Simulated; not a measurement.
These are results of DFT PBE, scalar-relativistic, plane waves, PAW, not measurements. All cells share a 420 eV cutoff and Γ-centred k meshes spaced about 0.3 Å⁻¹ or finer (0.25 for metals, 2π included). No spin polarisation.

All energies are static (0 K, no zero-point motion).

Two relaxed structures of NaB4:

1.

```yaml
crystal:
  lattice:
    - [3.39257, 0.00000, 0.00000]
    - [0.00000, 4.21609, 0.00000]
    - [0.00000, 0.00000, 4.43756]
  atoms:
    - { symbol: Na, position: [0.00000, 0.00000, 0.50000] }
    - { symbol: B, position: [0.25492, 0.50000, 0.00000] }
    - { symbol: B, position: [0.74508, 0.50000, 0.00000] }
    - { symbol: B, position: [0.50000, 0.50000, 0.67382] }
    - { symbol: B, position: [0.50000, 0.50000, 0.32619] }
```

2.

```yaml
crystal:
  lattice:
    - [-1.53651, 1.53651, 4.06220]
    - [1.53651, -1.53651, 4.06220]
    - [1.53651, 1.53651, -4.06220]
  atoms:
    - { symbol: Na, position: [0.50000, 0.50000, 0.00000] }
    - { symbol: B, position: [0.11939, 0.11939, 0.00000] }
    - { symbol: B, position: [0.88061, 0.88061, 0.00000] }
    - { symbol: B, position: [0.25000, 0.75000, 0.50000] }
    - { symbol: B, position: [0.75000, 0.25000, 0.50000] }
```

Task: Which is lower in energy, and by how much?

Result: Cell 1 is lower, by 31 meV/atom. Cell 1 has space group Pmmm (No. 47), 12.7 Å³/atom and no gap on its mesh; cell 2 has space group I4/mmm (No. 139), 7.7 Å³/atom and no gap. Counting B atoms around Na (those within 1.25 times the shortest such distance or 1.15 times the sum of covalent radii; a plus sign parts nearer from farther groups), cell 1 has Na 8+8 and cell 2 has Na 16. Cell 1 holds B–B nets (shortest 1.54 Å); cell 2 holds B–B bonds in all directions (shortest 1.87 Å). The lower one is the more open, so pressure narrows the difference. Even the lower one lies +0.30 eV/atom against the reference forms of the elements (uncorrected), so neither is stable at this level. In cell 1, around Na lie 8 B at 2.81 Å and 8 B at 3.18 Å; B on a site of symmetry 2mm has 4 B at 1.66–1.73 Å, 2 B at 2.94 Å, 2 B at 3.10 Å and 4 Na at 3.18 Å; around B on a site of symmetry mm2 lie 1 B at 1.54 Å, 2 B at 1.67 Å and 4 Na at 2.81 Å. In cell 2, Na has 8 B at 2.38 Å and 8 B at 2.55 Å; B on a site of symmetry 4mm is surrounded by 5 B at 1.87–1.94 Å and 4 Na at 2.38 Å; B on a site of symmetry -4m2 is surrounded by 4 B at 1.87 Å, 4 B at 2.17 Å and 4 Na at 2.55 Å. Both come from trial cells of a structure search, whose lowest cell (Cc, 10.4 Å³/atom) lies 124 meV/atom below the lower of the two.

Cells relaxed within their symmetry can be saddle points. Some types were kept out of the candidates beforehand, so the set may lack a known form.

Time and hardware: 3 of the runs behind this (PBE cell relaxation; inputs of 5 to 10 atoms) took 38 s to 4.3 min of wall time each, on one thread of Arm Neoverse V1. Launch command: `dft run input.yaml --threads 1 --pin off --max-ram 2560MiB --backend cpu --events-out ev --progress --plain --runs-dir out`. The hosts were shared with other jobs. The program was a development build.
